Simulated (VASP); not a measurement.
# Si4HO8 (a cell with a defect) in VASP: notebook

One crystal, Si4HO8 (a cell with a defect), is run at these levels: PBE+D3(BJ), r2SCAN; tasks: single point.

Everything below comes from runs of VASP 6.6.1. Logs are shortened: lines on timing, memory, paths and dates and some standing lists are left out, and cuts for length are marked.

## (1) The crystal as given

The cell holds a defect, 26 atoms: a = 7.400 Å, b = 7.400 Å, c = 7.400 Å, α = 90.00°, β = 90.00°, γ = 90.00°.

The cell was built by a generator and needn't be a form met in nature.

## (2) Single point, PBE+D3(BJ)

INCAR reads:

```
PREC = Accurate ; ENCUT = 450
EDIFF = 1E-6 ; ISMEAR = 0
SIGMA = 0.02 ; LREAL = False
LASPH = True ; NELM = 80
ALGO = Fast ; ISIF = 2
LWAVE = False ; LCHARG = False
GGA = PE ; IVDW = 12
```

KPOINTS reads:

```
Automatic mesh
0
Gamma
  2 2 2
```

POSCAR reads:

```
Si4HO8
1.0
    7.4000000000      0.0000000000      0.0000000000
    0.0000000000      7.4000000000      0.0000000000
    0.0000000000      0.0000000000      7.4000000000
Si O H
8 16 2
Direct
    0.0000000000      0.0000000000      0.0000000000
    0.0000000000      0.5000000000      0.5000000000
    0.5000000000      0.5000000000      0.0000000000
    0.5000000000      0.0000000000      0.5000000000
    0.7500000000      0.2500000000      0.7500000000
    0.2500000000      0.2500000000      0.2500000000
    0.2500000000      0.7500000000      0.7500000000
    0.7500000000      0.7500000000      0.2500000000
    0.1250000000      0.1250000000      0.1250000000
    0.8750000000      0.3750000000      0.6250000000
    0.3750000000      0.6250000000      0.8750000000
    0.6250000000      0.8750000000      0.3750000000
    0.3750000000      0.8750000000      0.6250000000
    0.8750000000      0.6250000000      0.3750000000
    0.6250000000      0.3750000000      0.8750000000
    0.1250000000      0.6250000000      0.6250000000
    0.8750000000      0.8750000000      0.1250000000
    0.3750000000      0.1250000000      0.3750000000
    0.3750000000      0.3750000000      0.1250000000
    0.8750000000      0.1250000000      0.8750000000
    0.6250000000      0.1250000000      0.6250000000
    0.1250000000      0.8750000000      0.8750000000
    0.1250000000      0.3750000000      0.3750000000
    0.6250000000      0.6250000000      0.1250000000
    0.4459459500      0.5000000000      0.5000000000
    0.5540540500      0.5000000000      0.5000000000
```

Potentials or basis: VASP PAW PBE potentials, release 64 (Si, O, H).

On the command line:

```console
$ cat potpaw_PBE.64/Si/POTCAR potpaw_PBE.64/O/POTCAR potpaw_PBE.64/H/POTCAR > POTCAR
$ mpirun -np 1 vasp_std > vasp.out
```

OUTCAR:

```text
PREC = Accurate
   ENCUT = 450
   EDIFF = 1E-6
   ISMEAR = 0
   LREAL = False
   LASPH = True
   NELM = 80
   ISIF = 2
   GGA = PE
   IVDW = 12
 IVDW          = 12

 ion  position               nearest neighbor table
   1  0.000  0.000  0.000-   9 1.60  17 1.60  20 1.60  22 1.60
   2  0.000  0.500  0.500-  10 1.60  14 1.60  16 1.60  23 1.60
   3  0.500  0.500  0.000-  11 1.60  15 1.60  19 1.60  24 1.60
   4  0.500  0.000  0.500-  12 1.60  13 1.60  18 1.60  21 1.60
   5  0.750  0.250  0.750-  10 1.60  15 1.60  20 1.60  21 1.60
   6  0.250  0.250  0.250-   9 1.60  18 1.60  19 1.60  23 1.60
   7  0.250  0.750  0.750-  11 1.60  13 1.60  16 1.60  22 1.60
   8  0.750  0.750  0.250-  12 1.60  14 1.60  17 1.60  24 1.60
   9  0.125  0.125  0.125-   1 1.60   6 1.60
  10  0.875  0.375  0.625-   2 1.60   5 1.60
  11  0.375  0.625  0.875-   3 1.60   7 1.60
  12  0.625  0.875  0.375-   4 1.60   8 1.60
  13  0.375  0.875  0.625-   4 1.60   7 1.60
  14  0.875  0.625  0.375-   2 1.60   8 1.60
[... 8 lines left out ...]
  23  0.125  0.375  0.375-   2 1.60   6 1.60
  24  0.625  0.625  0.125-   3 1.60   8 1.60
  25  0.446  0.500  0.500-  26 0.80
  26  0.554  0.500  0.500-  25 0.80

  LATTYP: Found a simple cubic cell.
 ALAT       =     7.4000000000

  Lattice vectors:

 A1 = (   7.4000000000,   0.0000000000,   0.0000000000)
 A2 = (   0.0000000000,   7.4000000000,   0.0000000000)
 A3 = (   0.0000000000,   0.0000000000,   7.4000000000)

Analysis of symmetry for initial positions (statically):
=====================================================================
 Subroutine PRICEL returns:
 Original cell was already a primitive cell.

 Routine SETGRP: Setting up the symmetry group for a
 simple cubic supercell.

 Subroutine GETGRP returns: Found  8 space group operations
 (whereof  8 operations were pure point group operations)
 out of a pool of 48 trial point group operations.

The static configuration has the point symmetry D_2d.

Analysis of symmetry for dynamics (positions and initial velocities):
=====================================================================
 Subroutine PRICEL returns:
 Original cell was already a primitive cell.

 Routine SETGRP: Setting up the symmetry group for a
 simple cubic supercell.

 Subroutine GETGRP returns: Found  8 space group operations
 (whereof  8 operations were pure point group operations)
 out of a pool of 48 trial point group operations.

The dynamic configuration has the point symmetry D_2d.

 Subroutine INISYM returns: Found  8 space group operations
 (whereof  8 operations are pure point group operations),
 and found     1 'primitive' translations

----------------------------------------------------------------------------------------

                                     Primitive cell

  volume of cell :     405.2240

  direct lattice vectors                    reciprocal lattice vectors
     7.400000000  0.000000000  0.000000000     0.135135135  0.000000000  0.000000000
     0.000000000  7.400000000  0.000000000     0.000000000  0.135135135  0.000000000
     0.000000000  0.000000000  7.400000000     0.000000000  0.000000000  0.135135135

  length of vectors
     7.400000000  7.400000000  7.400000000     0.135135135  0.135135135  0.135135135

  position of ions in fractional coordinates (direct lattice)
     0.000000000  0.000000000  0.000000000
     0.000000000  0.500000000  0.500000000
     0.500000000  0.500000000  0.000000000
     0.500000000  0.000000000  0.500000000
     0.750000000  0.250000000  0.750000000
     0.250000000  0.250000000  0.250000000
[... 18 lines left out ...]
     0.445945950  0.500000000  0.500000000
     0.554054050  0.500000000  0.500000000

  ion indices of the primitive-cell ions
   primitive index   ion index
                 1           1
                 2           2
                 3           3
                 4           4
                 5           5
                 6           6
[... 18 lines left out ...]
                25          25
                26          26

----------------------------------------------------------------------------------------

 KPOINTS: Automatic mesh

Automatic generation of k-mesh.
 Grid dimensions read from file:
 generate k-points for:    2    2    2

 Generating k-lattice:

  Cartesian coordinates                     Fractional coordinates (reciprocal lattice)
     0.067567568  0.000000000  0.000000000     0.500000000  0.000000000  0.000000000
     0.000000000  0.067567568  0.000000000     0.000000000  0.500000000  0.000000000
     0.000000000  0.000000000  0.067567568     0.000000000  0.000000000  0.500000000

  Length of vectors
     0.067567568  0.067567568  0.067567568

  Shift w.r.t. Gamma in fractional coordinates (k-lattice)
     0.000000000  0.000000000  0.000000000

 Subroutine IBZKPT returns following result:
 ===========================================

 Found      6 irreducible k-points:

 Following reciprocal coordinates:
            Coordinates               Weight
  0.000000  0.000000  0.000000      1.000000
  0.500000  0.000000  0.000000      1.000000
  0.000000  0.500000  0.000000      2.000000
  0.500000  0.500000  0.000000      2.000000
  0.000000  0.500000  0.500000      1.000000
  0.500000  0.500000  0.500000      1.000000
   k-points           NKPTS =      6   k-points in BZ     NKDIM =      6   number of bands    NBANDS=     79
   number of dos      NEDOS =    301   number of ions     NIONS =     26
   total plane-waves  NPLWV = 157464
   dimension x,y,z NGX =    54 NGY =   54 NGZ =   54
   dimension x,y,z NGXF=   108 NGYF=  108 NGZF=  108
   ions per type =               8  16   2
   NGX,Y,Z   is equivalent  to a cutoff of  12.13, 12.13, 12.13 a.u.
   NGXF,Y,Z  is equivalent  to a cutoff of  24.26, 24.26, 24.26 a.u.
 SYSTEM =  unknown system
   PREC   = accura    normal or accurate (medium, high low for compatibility)
   ISTART =      0    job   : 0-new  1-cont  2-samecut
   ICHARG =      2    charge: 1-file 2-atom 10-const
   ISPIN  =      1    spin polarized calculation?
   LNONCOLLINEAR =      F non collinear calculations
   LSORBIT =      F    spin-orbit coupling
   LASPH  =      T    aspherical Exc in radial PAW
   ENCUT  =  450.0 eV  33.07 Ry    5.75 a.u.  12.80 12.80 12.80*2*pi/ulx,y,z
   NELM   =     80;   NELMIN=  2; NELMDL= -5     # of ELM steps
   EDIFF  = 0.1E-05   stopping-criterion for ELM
   LREAL  =      F    real-space projection
   EDIFFG = 0.1E-04   stopping-criterion for IOM
   NSW    =      0    number of steps for IOM
   IBRION =     -1    ionic relax: 0-MD 1-quasi-New 2-CG
   NFREE  =      0    steps in history (QN), initial steepest desc. (CG)
   ISIF   =      2    stress and relaxation
   ISYM   =      2    0-nonsym 1-usesym 2-fastsym
   POTIM  = 0.5000    time-step for ionic-motion
   TEBEG  =    0.0;   TEEND  =   0.0 temperature during run
   PSTRESS=    0.0 pullay stress
   NELECT =     130.0000    total number of electrons
   NUPDOWN=      -1.0000    fix difference up-down
   EMIN   =  10.00;   EMAX   =-10.00  energy-range for DOS
   EFERMI =   0.00;   METHOD = LEGACY
   ISMEAR =     0;   SIGMA  =   0.02  broadening in eV -4-tet -1-fermi 0-gaus
   EFERMI_NEDOS =   21; number of points for ismear=-14 and -15
   IALGO  =     68    algorithm
   IMIX   =      4    mixing-type and parameters
     AMIX     =   0.40;   BMIX     =  1.00
     AMIX_MAG =   1.60;   BMIX_MAG =  1.00
  volume/ion in A,a.u.               =      15.59       105.18
  Fermi-wavevector in a.u.,A,eV,Ry     =   1.120704  2.117823 17.088609  1.255977
  Thomas-Fermi vector in A             =   2.257352
   LORBIT       =      0    0 simple, 1 ext, 2 COOP (PROOUT), +10 PAW based schemes
   GGA     = PE    functional components
   LHFCALC =     F    Hartree Fock is set to
   AEXX    =    0.0000 exact exchange contribution
   IVDW    =    12    specifies the selected vdW correction
   LEPSILON=     F    determine dielectric tensor
   LRPA    =     F    only Hartree local field effects (RPA)
 non-spin polarized calculation
 RMM-DIIS sequential band-by-band and
 Gauss-broadening in eV      SIGMA  =   0.02
  energy-cutoff  :      450.00
  volume of cell :      405.22
 maximum number of plane-waves:      8836
 NGX is ok and might be reduce to    54
   NGX = 25   NGY = 25   NGZ = 25

 number of electron     129.9999972 magnetization

 Free energy of the ion-electron system (eV)
  ---------------------------------------------------
  ext. energy  EPLUGINS =         0.00000000
  ---------------------------------------------------
  free energy    TOTEN  =      -196.23964944 eV

  energy without entropy =     -196.23964944  energy(sigma->0) =     -196.23964944

 E-fermi :  -0.6247     XC(G=0):  -7.6515

 val. band max:       -0.7431644814   @ k =   0.5000   0.5000   0.5000
 cond. band min:       4.9493838328   @ k =   0.0000   0.0000   0.0000
 fundamental gap:      5.6925483142
 Fermi energy:        -0.6246975816

 k-point     1 :       0.0000    0.0000    0.0000
  band No.  band energies     occupation
      1     -20.2247      2.00000
      2     -19.3952      2.00000
      3     -19.3649      2.00000
      4     -19.3641      2.00000
      5     -19.3641      2.00000
      6     -19.3540      2.00000
[... 69 lines left out ...]
     76       8.7256      0.00000
     77       8.7273      0.00000

 k-point     2 :       0.5000    0.0000    0.0000
  band No.  band energies     occupation
      1     -20.0086      2.00000
      2     -19.9762      2.00000
      3     -19.3859      2.00000
      4     -19.3636      2.00000
      5     -19.3636      2.00000
      6     -19.3393      2.00000
[... 69 lines left out ...]
     76       8.7068      0.00000
     77       8.7162      0.00000
[... 238 lines left out ...]
     76       8.2538      0.00000
     77       8.3327      0.00000

 k-point     6 :       0.5000    0.5000    0.5000
  band No.  band energies     occupation
      1     -19.8474      2.00000
      2     -19.8147      2.00000
      3     -19.8001      2.00000
      4     -19.8001      2.00000
      5     -18.8507      2.00000
      6     -18.8482      2.00000
[... 69 lines left out ...]
     76       7.7897      0.00000
     77       8.7768      0.00000
 [bands above 77 left out]

------------------------ aborting loop because EDIFF is reached ----------------------------------------

 Edisp (eV)   -2.58301

 E8    (eV) :    -0.8402

  FORCE on cell =-STRESS in cart. coord.  units (eV):
  Direction    XX          YY          ZZ          XY          YZ          ZX
  --------------------------------------------------------------------------------------
  -------------------------------------------------------------------------------------
  Total       4.17793     5.33237     5.33237     0.00000     0.00000     0.00000
  in kB      16.51874    21.08317    21.08317     0.00000     0.00000     0.00000
  external pressure =       19.56 kB  Pullay stress =        0.00 kB

 VOLUME and BASIS-vectors are now :
 -----------------------------------------------------------------------------
  energy-cutoff  :      450.00
  volume of cell :      405.22
      direct lattice vectors                 reciprocal lattice vectors
     7.400000000  0.000000000  0.000000000     0.135135135  0.000000000  0.000000000
     0.000000000  7.400000000  0.000000000     0.000000000  0.135135135  0.000000000
     0.000000000  0.000000000  7.400000000     0.000000000  0.000000000  0.135135135

 POSITION                                       TOTAL-FORCE (eV/Angst)
 -----------------------------------------------------------------------------------
      0.00000      0.00000      0.00000        -0.000000     -0.000000      0.000000
      0.00000      3.70000      3.70000        -0.000000     -0.000000      0.000000
      3.70000      3.70000      0.00000        -0.000000     -0.000000      0.000000
      3.70000      0.00000      3.70000        -0.000000     -0.000000      0.000000
      5.55000      1.85000      5.55000        -0.081806     -0.044782      0.044782
      1.85000      1.85000      1.85000         0.081806     -0.044782     -0.044782
[... 18 lines left out ...]
      3.30000      3.70000      3.70000         1.281470     -0.000000      0.000000
      4.10000      3.70000      3.70000        -1.281470     -0.000000      0.000000
 -----------------------------------------------------------------------------------
    total drift:                               -0.000000      0.000000      0.000000

  FREE ENERGIE OF THE ION-ELECTRON SYSTEM (eV)
  ---------------------------------------------------
  free  energy   TOTEN  =      -198.8226567624 eV

  energy  without entropy=     -198.8226567624  energy(sigma->0) =     -198.82265676
```

Run time: 2.2 min. Hardware: 1 thread of Intel Xeon 6975P-C (Granite Rapids), shared host; peak memory 0.44 GiB.

Results:

```
Free energy                : -198.8227 eV
Largest force              : 1.281 eV/Å
Band gap on the k mesh     : 5.69 eV, indirect (least direct gap 5.71 eV)
Dispersion energy per atom : -0.099 eV
```

Forces on the atoms (eV/Å):
```
Si   0.000  0.000  0.000
Si   0.000  0.000  0.000
Si   0.000  0.000  0.000
Si   0.000  0.000  0.000
Si  -0.082 -0.045  0.045
Si   0.082 -0.045 -0.045
Si   0.082  0.045  0.045
Si  -0.082  0.045 -0.045
O   -0.009  0.006  0.006
O    0.033  0.027 -0.027
O   -0.032  0.015  0.031
O    0.032  0.031 -0.015
O   -0.032  0.031  0.015
O    0.033 -0.027  0.027
O    0.032 -0.015  0.031
O   -0.033 -0.027 -0.027
O    0.009 -0.006  0.006
O   -0.032 -0.031 -0.015
O   -0.032 -0.015 -0.031
O    0.009  0.006 -0.006
O    0.032 -0.031  0.015
O   -0.009 -0.006 -0.006
O   -0.033  0.027  0.027
O    0.032  0.015 -0.031
H    1.281  0.000  0.000
H   -1.281  0.000  0.000
```

Levels at points of the mesh, in eV from the valence-band top:
| k point | band 63 | band 64 | band 65 | band 66 | band 67 | band 68 |
| --- | --- | --- | --- | --- | --- | --- |
| (0.00, 0.00, 0.00) | -0.02 | -0.02 | -0.02 | 5.69 | 7.76 | 8.22 |
| (0.50, 0.00, 0.00) | -0.41 | -0.37 | -0.37 | 6.30 | 6.83 | 8.20 |
| (0.00, 0.50, 0.00) | -0.40 | -0.38 | -0.38 | 6.43 | 6.82 | 8.04 |
| (0.50, 0.50, 0.00) | -0.27 | -0.25 | -0.25 | 6.94 | 7.23 | 7.29 |
| (0.00, 0.50, 0.50) | -0.28 | -0.24 | -0.24 | 7.22 | 7.22 | 7.29 |
| (0.50, 0.50, 0.50) | -0.03 | -0.02 | 0.00 | 7.17 | 7.58 | 7.58 |

Caveat: the k mesh is coarse (spacing up to 0.42 Å⁻¹), so the values aren't converged; the cutoff is under 1.25 times the usual one of these potentials, so pressure, stress and relaxed cells hold a basis-set (Pulay) error. Expect the measured gap to be larger: semilocal functionals such as PBE lack the derivative discontinuity.

## (3) Single point, r2SCAN

INCAR reads:

```
PREC = Accurate ; ENCUT = 450
EDIFF = 1E-6 ; ISMEAR = 0
SIGMA = 0.02 ; LREAL = False
LASPH = True ; NELM = 80
ALGO = Normal ; ISIF = 2
LWAVE = False ; LCHARG = False
METAGGA = R2SCAN ; LMIXTAU = True
```

KPOINTS is that of step 2.

POSCAR is that of step 2.

Potentials or basis: VASP PAW PBE potentials, release 64 (Si, O, H).

On the command line:

```console
$ cat potpaw_PBE.64/Si/POTCAR potpaw_PBE.64/O/POTCAR potpaw_PBE.64/H/POTCAR > POTCAR
$ mpirun -np 1 vasp_std > vasp.out
```

Wall time 7.9 min (1 thread of Intel Xeon 6975P-C (Granite Rapids), shared host); peak memory 0.48 GiB.

The run converged. Its results:

| Quantity | Value |
| --- | --- |
| Free energy | -244.9462 eV |
| Largest force | 1.761 eV/Å |
| Band gap on the k mesh | 6.28 eV, indirect (least direct gap 6.30 eV) |

Forces in eV/Å, atoms in the order of the input:
```
Si   0.000  0.000  0.000
Si   0.000  0.000  0.000
Si   0.000  0.000  0.000
Si   0.000  0.000  0.000
Si  -0.085 -0.046  0.046
Si   0.085 -0.046 -0.046
Si   0.085  0.046  0.046
Si  -0.085  0.046 -0.046
O   -0.009  0.006  0.006
O    0.028  0.030 -0.030
O   -0.032  0.013  0.026
O    0.032  0.026 -0.013
O   -0.032  0.026  0.013
O    0.028 -0.030  0.030
O    0.032 -0.013  0.026
O   -0.028 -0.030 -0.030
O    0.009 -0.006  0.006
O   -0.032 -0.026 -0.013
O   -0.032 -0.013 -0.026
O    0.009  0.006 -0.006
O    0.032 -0.026  0.013
O   -0.009 -0.006 -0.006
O   -0.028  0.030  0.030
O    0.032  0.013 -0.026
H    1.761  0.000  0.000
H   -1.761  0.000  0.000
```

Levels at points of the mesh, in eV from the valence-band top:
| k point | band 61 | band 62 | band 63 | band 64 | band 65 | band 66 | band 67 | band 68 | band 69 | band 70 |
| --- | --- | --- | --- | --- | --- | --- | --- | --- | --- | --- |
| (0.00, 0.00, 0.00) | -0.69 | -0.68 | -0.02 | -0.02 | -0.02 | 6.28 | 8.32 | 8.81 | 8.81 | 8.92 |
| (0.50, 0.00, 0.00) | -0.47 | -0.42 | -0.42 | -0.37 | -0.37 | 6.86 | 7.43 | 8.84 | 9.15 | 9.15 |
| (0.00, 0.50, 0.00) | -0.48 | -0.40 | -0.40 | -0.38 | -0.38 | 7.00 | 7.42 | 8.57 | 9.14 | 9.25 |
| (0.50, 0.50, 0.00) | -0.75 | -0.27 | -0.27 | -0.26 | -0.25 | 7.50 | 7.81 | 7.88 | 8.46 | 9.11 |
| (0.00, 0.50, 0.50) | -0.75 | -0.29 | -0.29 | -0.25 | -0.24 | 7.80 | 7.80 | 7.89 | 8.45 | 8.74 |
| (0.50, 0.50, 0.50) | -1.02 | -0.03 | -0.03 | -0.02 | 0.00 | 7.82 | 8.34 | 8.34 | 8.50 | 8.56 |

Caveat: the k mesh is coarse (spacing up to 0.42 Å⁻¹), so the values aren't converged; the cutoff is under 1.25 times the usual one of these potentials, so pressure, stress and relaxed cells hold a basis-set (Pulay) error; the PAW data sets were made with another functional, which shifts forces and pressure a little. r2SCAN opens gaps a little over a GGA but as a rule still falls short of measured ones.
